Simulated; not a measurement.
**Si₂N₂O — N-14 nuclear quadrupole resonance**

Cell: a refined structure from the COD, its atoms then relaxed with PBE in this cell.

```cif
data_Si2N2O
_symmetry_space_group_name_H-M 'Cmc2_1'
_symmetry_Int_Tables_number 36
_cell_length_a 8.8690
_cell_length_b 5.4930
_cell_length_c 4.8490
_cell_angle_alpha 90.000
_cell_angle_beta 90.000
_cell_angle_gamma 90.000
loop_
_atom_site_label
_atom_site_type_symbol
_atom_site_symmetry_multiplicity
_atom_site_Wyckoff_symbol
_atom_site_fract_x
_atom_site_fract_y
_atom_site_fract_z
Si Si 8 b 0.1757 0.8472 0.7238
N N 8 b 0.2141 0.8746 0.3766
O O 4 a 0.5000 0.2755 0.7833
```

One atom of each set is listed; the run and its k-mesh use a cell of 10 atoms with edges of 5.22, 5.22, 4.85 Å.

Level of theory: DFT, LDA, plane waves and PAW, scalar-relativistic, 420 eV cutoff, Γ-centred 7×7×6 k-points, Fermi–Dirac smearing 0.02 eV.

N-14: I = 1, Q = 20.44 mb (year-2017 value). Static lattice, zero field.

Question: Predict the zero-field N-14 lines of each site.

Answer: For I = 1 the lines are ν± = (3/4)|C_Q|(1 ± η/3) and ν₀ = |C_Q|η/2.

| site | atoms | V_zz (10²¹ V/m²) | C_Q (MHz) | η | line frequencies (MHz) |
| --- | --- | --- | --- | --- | --- |
| N | 4 | -4.60 | -2.27 | 0.04 | 0.0471, 1.68, 1.73 |

At N V_zz stands upright on the plane through its three neighbours (within 2°).

The largest force is 0.3 eV/Å, so the atoms aren't at the calculated equilibrium and relaxing them would move these values.

The run took 6.5 s of wall time (24 s of CPU time) and 0.56 GiB at its peak, on 4 threads of Intel Xeon Platinum 8488C (Sapphire Rapids) (x86_64; 16 cores open to the job, memory cap 8.0 GiB, no GPU), a shared host with a load of 0.4 a core.
